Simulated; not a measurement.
## Calculated with an electronic-structure code: LiCl, single run

The command:

```bash
dft run input.yaml --threads 1 --pin off --max-ram 2560MiB --backend cpu --events-out ev --progress --plain --runs-dir out
```

The input file (plane waves):

```yaml
crystal:
  lattice:
    - [-0.0303159, 2.74002056, 2.75001526]
    - [2.67503284, 0.04490251, 2.67479684]
    - [2.71817544, 2.70794474, 0.00175991]
  atoms:
    - { symbol: Li, position: [0.961703, 0.014803, 0.992819] }
    - { symbol: Cl, position: [0.490275, 0.463425, 0.553585] }
  symmetry: { detect: false }
kpoints:
  mp_grid: { grid: [6, 6, 6], shift: [0.0, 0.0, 0.0] }
magnetization:
  spin_polarized: false
scf:
  occupations: { method: fermi_dirac }
hamiltonian:
  pseudopotentials: { kind: paw }
  xc: lda
basis:
  ecutwfc: 420
output:
  forces: true
  stress: true
  eigenvalues: true
```

Origin of the cell: a known structure type with other elements, at an estimated volume, so it need not be a known compound.

The smearing width isn't typed, so it takes its default of 0.1 eV.

Output (shortened):

```
Pseudopotentials: kind: paw
Pseudopotential: Li, paw, valence charge 3, recommended cutoff 420 eV (normal), Li.paw
Pseudopotential: Cl, paw, valence charge 7, recommended cutoff 420 eV (normal), Cl.paw
Functional definition: SPW92
  exchange = slater_x
  correlation = pw_c
Crystal: 2 atoms, lattice volume = 39.713 Å³
Basis set: ecut = 420 eV, 771 PW (Γ)
Bands: 9, of which v1, the nominal top of the filled ones, is band 5 counted from 1 (4 counted from 0)
Symmetry: 1 space group operations
k-points: 112 of 216 (time reversal used)
[… 2 lines left out …]
Initial density: superposition of atomic densities (neutral atoms: chi_scale 0, normalization atom), corrected by the library's trained network
Functional: x = slater, c = lda
SCF iter   1: F=—  HF=-1249.264174 eV  Δρ=6.38e-3  dr2=1.53e-2
SCF iter   2: F=—  HF=-1249.256342 eV  Δρ=2.79e-3  dr2=1.34e-3
SCF iter   3: F=—  HF=-1249.255323 eV  Δρ=7.04e-4  dr2=2.17e-4
SCF iter   4: F=—  HF=-1249.255238 eV  Δρ=8.25e-5  dr2=1.31e-6
SCF iter   5: F=—  HF=-1249.255235 eV  Δρ=5.63e-6  dr2=9.85e-9
SCF iter   6: F=-1249.255235 eV  HF=-1249.255235 eV  Δρ=1.70e-6  dr2=6.08e-10
SCF 1 converged in 6 iterations: F = -1249.255235 eV  dr2 = 6.08e-10
SCF converged after 6 iterations
Free energy (F): -1249.255235 eV
Harris-Foulkes:  -1249.255235 eV  (|F-HF|=2.12e-10)
Internal energy: -1249.255235 eV  (E = F + TS)
E sigma→0 (E₀):  -1249.255235 eV
Fermi energy:    2.963823 eV
--- Per-component energies (eV) ---
  E_band       = -114.415859
  E_kinetic    = 181.517304
  E_local      = -360.982197  (includes V_loc(G=0)·N_el)
  E_nonlocal   = -2.983501
  E_hartree    = 106.259060
  E_xc         = -116.151408
  E_vxc        = -134.805278  (∫ρ·V_xc dr)
  E_paw        = -643.737020  (= ΣΔE_a)
  E_vpaw       = -9.680551  (= ΣTr[D̂ρ^β])
  E_aug_tail   = 0.000114  (compensation charges beyond the density's cutoff)
  E_ewald      = -413.368079
  E_core_change = 0.190492  (= ΣΔE_core)
  E_smearing   = -0.000000  (= −TS)
  Σ components = -1249.255235   (vs F -1249.255235, Δ=0.00e0)
--- Forces (eV/Å), atoms counted from 1 ---
  atom   1  Li    -0.006857     0.032574     0.003387
  atom   2  Cl     0.006859    -0.032560    -0.003389
  max |Σ_I F_I| component: 1.41e-5 eV/Å
--- Stress (GPa, compression-positive) ---
       -5.965625      -0.032258       0.478479
       -0.032258      -4.932359      -0.556762
        0.478479      -0.556762      -5.904715
  P = ⅓ Tr σ = -5.6009 GPa (-56.009 kbar)
```

It ran for 2.8 s on 1 thread of Arm Neoverse V2, on a shared host, peak memory 0.32 GiB, from the program's own first density.
